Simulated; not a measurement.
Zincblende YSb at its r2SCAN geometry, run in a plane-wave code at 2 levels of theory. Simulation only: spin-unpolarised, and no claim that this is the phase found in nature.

The DDH-PBE0 input:
```yaml
crystal:
  lattice:
    - [0.0, 3.4682596666, 3.4682596666]
    - [3.4682596666, 0.0, 3.4682596666]
    - [3.4682596666, 3.4682596666, 0.0]
  atoms:
    - { symbol: "Y", position: [0.0, 0.0, 0.0] }
    - { symbol: Sb, position: [0.25, 0.25, 0.25] }
  host: atoms
kpoints:
  mp_grid: { grid: [4, 4, 4] }
  band_path:
    path:
      - [0.0, 0.0, 0.0]
      - [-0.5, -0.5, 0.0]
      - [-0.375, -0.375, 0.25]
      - [-0.375, 0.0, 0.375]
      - [0.0, 0.0, 0.5]
      - [-0.5, -0.25, 0.25]
      - [0.0, 0.5, 0.5]
    npoints: 1
hamiltonian:
  xc:
    exchange: pbe
    correlation: pbe
    exx: { coeff: inverse_dielectric }
scf:
  occupations: { method: fixed }
  n_extra_bands: 4
output:
  forces: true
  stress: true
  eigenvalues: true
```

Main results, then, where recorded, the levels near the gap in eV from the Fermi energy (columns number the bands from 0), one row a point of the path (Γ, X, U, K, L, W, X):
```
Crystal: 2 atoms, lattice volume = 83.438 Å³
Symmetry: 24 space group operations
Space group: F-43m (ITA 216)
```
```
ε∞ on k-mesh 4×4×4 of a primitive cell: xx 7.7406, yy 7.7406, zz 7.7406; 3/Tr ε∞, of that cell with its empty space = 0.12918897131018275
Basis set: ecut = 420 eV, 1639 PW (Γ)
k-points: 8 of 64 (time reversal used)
SCF 1 stopped early in 3 iterations: F = -10334.434129 eV  dr2 = 1.19e-4
SCF 2 stopped early in 7 iterations: F = -10337.503630 eV  dr2 = 1.55e-7
hybrid outer 1: dexx = +2.586e-3 eV, tail = 2.47e-6 eV
SCF 3 converged in 3 iterations: F = -10337.503627 eV  dr2 = 2.47e-9
hybrid outer 2: dexx = +6.383e-8 eV, tail = 6.44e-9 eV, Δε = 6.50e-4 eV
Free energy (F): -10337.503627 eV
Fermi energy:    4.762967 eV
--- Stress (GPa, compression-positive) ---
        0.083030       0.000000       0.000000
        0.000000       0.083030       0.000000
        0.000000       0.000000       0.083030
  P = ⅓ Tr σ = 0.0830 GPa (0.830 kbar)
```
```tsv
band_8	band_9	band_10	band_11	band_12	band_13	band_14	band_15
-23.229	-8.351	-0.523	-0.523	-0.523	3.518	3.619	3.619
-23.250	-7.562	-1.929	0.000	0.000	2.124	3.425	4.280
-23.246	-7.580	-1.548	-0.718	-0.063	2.332	3.663	3.761
-23.246	-7.580	-1.548	-0.718	-0.063	2.332	3.663	3.761
-23.238	-7.763	-1.788	-0.278	-0.278	3.580	3.851	3.851
-23.250	-7.564	-1.174	-1.133	-0.089	2.232	3.464	4.072
-23.250	-7.562	-1.929	0.000	0.000	2.124	3.425	4.280
```

The DDH-PBE0 gap is direct at X: 2.12 eV.

PBE0. Against the first input these blocks differ (the band path and keys that only write files left aside):
```yaml
hamiltonian:
  xc: pbe0
```
(crystal.host left out)

```
Basis set: ecut = 420 eV, 1639 PW (Γ)
k-points: 8 of 64 (time reversal used)
SCF 1 stopped early in 3 iterations: F = -10334.434370 eV  dr2 = 1.23e-4
SCF 2 stopped early in 6 iterations: F = -10340.412400 eV  dr2 = 7.21e-6
hybrid outer 1: dexx = +1.755e-2 eV, tail = 3.85e-5 eV
SCF 3 converged in 6 iterations: F = -10340.412411 eV  dr2 = 3.83e-9
hybrid outer 2: dexx = +4.556e-6 eV, tail = 1.98e-8 eV, Δε = 2.41e-3 eV
Free energy (F): -10340.412411 eV
Fermi energy:    4.366220 eV
--- Stress (GPa, compression-positive) ---
       -0.030541       0.000000       0.000000
        0.000000      -0.030541       0.000000
        0.000000       0.000000      -0.030541
  P = ⅓ Tr σ = -0.0305 GPa (-0.305 kbar)
```
```tsv
band_8	band_9	band_10	band_11	band_12	band_13	band_14	band_15
-24.044	-8.751	-0.513	-0.513	-0.513	4.194	4.451	4.451
-24.069	-7.898	-2.008	0.000	0.000	2.769	4.164	5.176
-24.064	-7.918	-1.606	-0.752	-0.051	3.007	4.417	4.579
-24.064	-7.918	-1.606	-0.752	-0.051	3.007	4.417	4.579
-24.055	-8.115	-1.884	-0.253	-0.253	4.334	4.675	4.675
-24.068	-7.900	-1.206	-1.179	-0.098	2.908	4.227	4.929
-24.069	-7.898	-2.008	0.000	0.000	2.769	4.164	5.176
```

The PBE0 gap is direct at X: 2.77 eV. The mean stress, 0.0 GPa, is small, and the program warns that its thresholds are loose for a hybrid's stress.

Totals of different functionals can't be compared.

Spin-orbit coupling is left out, which matters wherever the heavy atoms make up the band edges.

The meshes of the hybrids are coarse, so their gaps aren't converged to the digits shown.

Run times: 6 timed runs behind this (inputs of 2 atoms) needed 3.4 to 53 s of wall time each (median 19 s), on 2 threads of Arm Neoverse V1. Of these: PBE band structure, 3.4 s; PBE relaxation, 6.6 s; r2SCAN relaxation, 10 s; PBE0 single point, 43 s. Launch command: `dft run input.yaml --threads 2 --pin off --max-ram 2211MiB --backend cpu --events-out ev --progress --plain --runs-dir out`. The times give a sense of scale, and aren't a controlled comparison. The machines were shared, and the program was a development build.
